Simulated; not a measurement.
**HfTi2O6: relaxed-ion elastic tensor**

Method: DFT PBE, scalar-relativistic, plane waves, PAW. Settings: 420 eV plane-wave cutoff, Γ-centred 6×6×4 mesh, fixed occupations. No spin polarisation.

The cell, relaxed at this level:
```xyz
9
Lattice="5.1766 -2.9052 0.0366 5.1766 2.9052 0.0366 -0.0482 0.0000 6.4753" Properties=species:S:1:pos:R:3 pbc="T T T"
Hf    5.1525    0.0012    3.2743
Ti    7.7569    1.4521    1.1063
Ti    2.5481    1.4521    5.4422
O     8.0911   -0.0020    0.0595
O     6.3118    1.1021    2.1499
O     6.2953   -1.1002    4.4149
O     3.9932    1.1021    4.3986
O     4.0097   -1.1002    2.1336
O     2.2139   -0.0020    6.4890
```

The structure comes from a generated guess, relaxed at this level; another structure or a mixture of phases may lie lower. Spin–orbit coupling is left out, which matters for heavy elements.

Problem. Give the relaxed-ion elastic constants (GPa, Voigt order xx yy zz yz xz xy, on the Cartesian axes of the cell above).

Solution.
```
 95.5  57.9  67.3   0.0  -0.4   0.0
 58.0  94.8  65.7   0.0  -0.7   0.0
 67.3  65.8 100.4   0.0  -0.8   0.0
  0.0   0.0   0.0  10.1   0.0   0.0
 -0.6  -1.2  -1.3   0.0   7.9   0.0
  0.0   0.0   0.0   0.0   0.0  18.2
```

Problem. Is the crystal stable against homogeneous strain?

Solution. Yes: the least eigenvalue of the tensor is 7.9 GPa.

Problem. And the moduli of a polycrystal (Hill averages)?

Solution. B = 74 GPa, G = 13 GPa, E = 37 GPa, ν = 0.42.

The PBE elastic-constant run behind this (9 atoms in its input) needed 40 min (wall time) on 4 threads of Arm Neoverse V1, with a peak memory of 1.1 GiB. Launch command: `dft run input.yaml --threads 4 --pin off --max-ram 8192MiB --backend cpu --events-out ev --progress --plain --runs-dir out`. The host was shared with other jobs. The program was a development build.
